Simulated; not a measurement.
**Formation energy of HfS**

```
CELL_PARAMETERS angstrom
3.39755 0.00000 0.00000
-1.69877 2.94236 0.00000
0.00000 0.00000 3.45254
ATOMIC_POSITIONS crystal
Hf 0.00000 0.00000 0.00000
S 0.66667 0.33333 0.50000
```

The cell comes from a relaxation on PAW files under the same functional, begun from a database entry that needn't be the ground state.

Computed with an electronic-structure code; functional PBE, scalar-relativistic. Settings: a Γ-centred 14×14×12 k mesh, Fermi–Dirac smearing of 0.05 eV, no spin polarisation. Methods: LAPW: all electrons, basis error target 0.5 meV/atom; PAW: frozen-core files, cutoff 420 eV.

The elements are taken as Hf hcp, S S6 rings, each relaxed on PAW files under the same functional and computed by the same method as the compound; zero-point and thermal terms are left out. PBE lacks dispersion, which leaves layered or molecular solids underbound, be they references or the compound itself. S6 rings stand in for α-S8.

Spin–orbit coupling is left out, which matters for the heavy atoms.

What is the formation energy by LAPW, and how far do the other methods lie from it?

-1.526 eV/atom; PAW -2.6 meV/atom. The compound is bound against these elements; other compounds of the system weren't compared.

Give the LAPW value for one formula unit in kJ/mol.

-1.526 eV/atom × 2 atoms × 96.485 kJ/(mol·eV) = -294.5 kJ/mol, at zero temperature and without zero-point motion.

How does the cell move when LAPW relaxes it further?

The volume goes from 17.257 to 17.268 Å³/atom (+0.06 %).

Cost: 3 timed runs behind this (inputs of 2 atoms) took 8.5 s to 1.9 min of wall time each, on 2 threads of Arm Neoverse V1. Launch command: `dft run input.yaml --threads 2 --pin off --max-ram 5120MiB --backend cpu --events-out ev --progress --plain --runs-dir out`. The hosts were shared with other jobs. The program was a development build.
